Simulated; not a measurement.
Method: DFT PBE, scalar-relativistic, plane waves, PAW. Settings: cutoff 420 eV, Γ-centred meshes spaced at most about 0.3 Å⁻¹ (2π included), Gaussian smearing. No spin polarisation.

These are static total energies at zero pressure.

Question: Which of these relaxed structures of Al2GaN3 is the lowest in energy?
A. Space group I4/mmm (No. 139), tetragonal, a = 2.927 Å, c = 12.437 Å. Al has 6 N at 2.02–2.09 Å; around Ga lie 6 N at 2.07–2.11 Å; around N on a site of symmetry 4mm lie 5 Al at 2.02–2.07 Å and 1 Ga at 2.11 Å; N on a site of symmetry 4/mmm is surrounded by 4 Ga at 2.07 Å and 2 Al at 2.09 Å.
B. Space group Cmc2_1 (No. 36), orthorhombic, a = 9.473 Å, b = 5.466 Å, c = 5.103 Å. Around Al lie 4 N at 1.90–1.91 Å; Ga is surrounded by 4 N at 1.97–1.98 Å; around N on a site of symmetry 1 lie 3 Al at 1.90–1.91 Å and 1 Ga at 1.97 Å; N on a site of symmetry m is surrounded by 2 Al at 1.90 Å and 2 Ga at 1.97–1.98 Å.

Answer: B. The other, A, lies 300 meV/atom higher. Counting N atoms around Al and Ga (those within 1.25 times the shortest such distance or 1.15 times the sum of covalent radii): B has Al 4, Ga 4; A has Al 6, Ga 6. Both come from invented guesses. Shaken at random and relaxed again, A came back.

Cells without such a test can be saddle points. Some types were kept out of the candidates beforehand, so the set may lack a known form.
